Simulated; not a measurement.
## Formation energy of delafossite-structured YbPtO2

The computed numbers are results of PBEsol, scalar-relativistic (collinear spin) in a plane-wave PAW code at 420 eV, 12×12×12 k-mesh, Gaussian smearing of 0.05 eV; PAW files: the program's generated set soft_2.

This is a trial structure made by placing the elements on a prototype's sites, so it needn't be the stable form.

It takes space group R-3m (No. 166, trigonal). The conventional cell has a = 3.352 Å, b = 3.352 Å, c = 18.125 Å, α = 90.00°, β = 90.00°, γ = 120.00°. Pt (site symmetry -3m) has 2 O at 1.96 Å as nearest neighbours. Yb (site symmetry -3m) has 6 O at 2.21 Å as nearest neighbours. Around O (site symmetry 3m) lie 1 Pt at 1.96 Å and 3 Yb at 2.21 Å. (Neighbours are counted to 15 % beyond the shortest distance.)

The elements were computed in their standard states (gases as isolated molecules) with the same datasets, cutoff and functional. The compound's run is ferromagnetic, with site spin moments Pt 0.18; Yb 0.64; O 0.10 μB. Total energies depend on the potentials used, so only differences within one code and one set of settings carry meaning.

Energy of the relaxed cell (4 atoms, smearing extrapolated to zero): -27184.030 eV. Elements, in eV/atom: Pt -12383.816, Yb -13676.506, O -558.283.

Problem. What is the formation energy?

Solution. [-27184.030 − (1 × -12383.816 + 1 × -13676.506 + 2 × -558.283)] / 4 = -1.79 eV/atom, or -172 kJ per mole of atoms.

The value is for 0 K, without zero-point energy and without any correction for the binding of gas molecules. Uncorrected semilocal values for oxides, chalcogenides and halides often miss by tenths of an eV an atom. A negative value shows stability against the elements alone, not against other compounds or structures.

 Scalar-relativistic only: spin–orbit splittings of the heavy atoms' levels are missing. The run wasn't fully tested for a lower electronic state. Site moments are of spin, integrated over atomic spheres. No antiparallel order was tried.

The run behind this (4 atoms in its input, 2 SCF iterations) needed 52 s on 4 threads (processor not recorded). The program was a development build.
